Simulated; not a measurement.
The guess for Ru₂S₃ was made by a generator: random cell by space group and Wyckoff sites (P-6m2, No. 187). Its size is a rough estimate.

```cif
data_structure
_symmetry_space_group_name_H-M 'P-6m2'
_symmetry_Int_Tables_number 187
_cell_length_a 3.9672
_cell_length_b 3.9672
_cell_length_c 7.9755
_cell_angle_alpha 90.000
_cell_angle_beta 90.000
_cell_angle_gamma 120.000
_cell_volume 108.71
loop_
_atom_site_label
_atom_site_type_symbol
_atom_site_symmetry_multiplicity
_atom_site_Wyckoff_symbol
_atom_site_fract_x
_atom_site_fract_y
_atom_site_fract_z
_atom_site_occupancy
Ru1 Ru 2 g 0.00000 0.00000 0.27198 1
S1 S 2 i 0.66667 0.33333 0.33408 1
S2 S 1 d 0.33333 0.66667 0.50000 1
```

All numbers below come from an electronic-structure code, DFT PBE, scalar-relativistic, plane waves, PAW. Cutoff 420 eV, Gaussian smearing, Γ-centred meshes. Cell and atoms relax first on a coarse mesh, the cell is then made exact in the group found at 0.06 to 0.08 Å, and last on a converged mesh; the steps can't lower the symmetry of their start. Collinear spin, starting moments Ru 1.0 (×2) μB; the moments died out early, so the last step has no spin.

A guess keeps its type if space group and coordination stay and the shape of the cell changes little (axis ratios within about 15 %, angles within 6°); the volume may change.

Problem. Does this structure survive the relaxation?

Solution. It doesn't keep its type. The symmetry stays P-6m2 (No. 187). The volume per atom shrinks by 24.7 %, from 21.7 to 16.4 Å³. The shortest distance goes from 2.34 Å (Ru–S) to 2.28 Å (Ru–S). The ratio c/a of the conventional cell changes by a factor of 1.04. Counting neighbours within 15 % of an atom's shortest distance, the start has Ru 3, S 7/12 and the end Ru 6, S 4/6. In detail, at the end Ru has 3 S at 2.28 Å, 3 S at 2.55 Å and 1 Ru at 3.01 Å; S on a site of symmetry 3m is surrounded by 3 Ru at 2.28 Å and 1 S at 2.47 Å; S on a site of symmetry -6m2 has 6 Ru at 2.55 Å.

Space group P-6m2 (No. 187). a = 3.564 Å, b = 3.564 Å, c = 7.437 Å, α = 90.00°, β = 90.00°, γ = 120.00°
| atom | site | symmetry | x | y | z |
| --- | --- | --- | --- | --- | --- |
| Ru | 2g | 3m. | 0.0000 | 0.0000 | 0.2979 |
| S | 2i | 3m. | 0.6667 | 0.3333 | 0.1661 |
| S | 1d | -6m2 | 0.3333 | 0.6667 | 0.5000 |

The last run used a 12×12×4 mesh (in the run's order of axes) for its 5-atom cell and Gaussian smearing of 0.10 eV. A later test with randomly moved atoms came back to the same energy, though modes that don't fit the test's cell weren't probed.

In counts of neighbours, a slash parts the counts of unlike sites.

Of two of the runs behind this (PBE cell relaxation; inputs of 5 atoms), the shorter took 84 s of wall time and the longer 2.3 min, on one thread of Arm Neoverse V1. Launch command: `dft run input.yaml --threads 1 --pin off --max-ram 2560MiB --backend cpu --events-out ev --progress --plain --runs-dir out`. The hosts were shared, and the program was a development build.
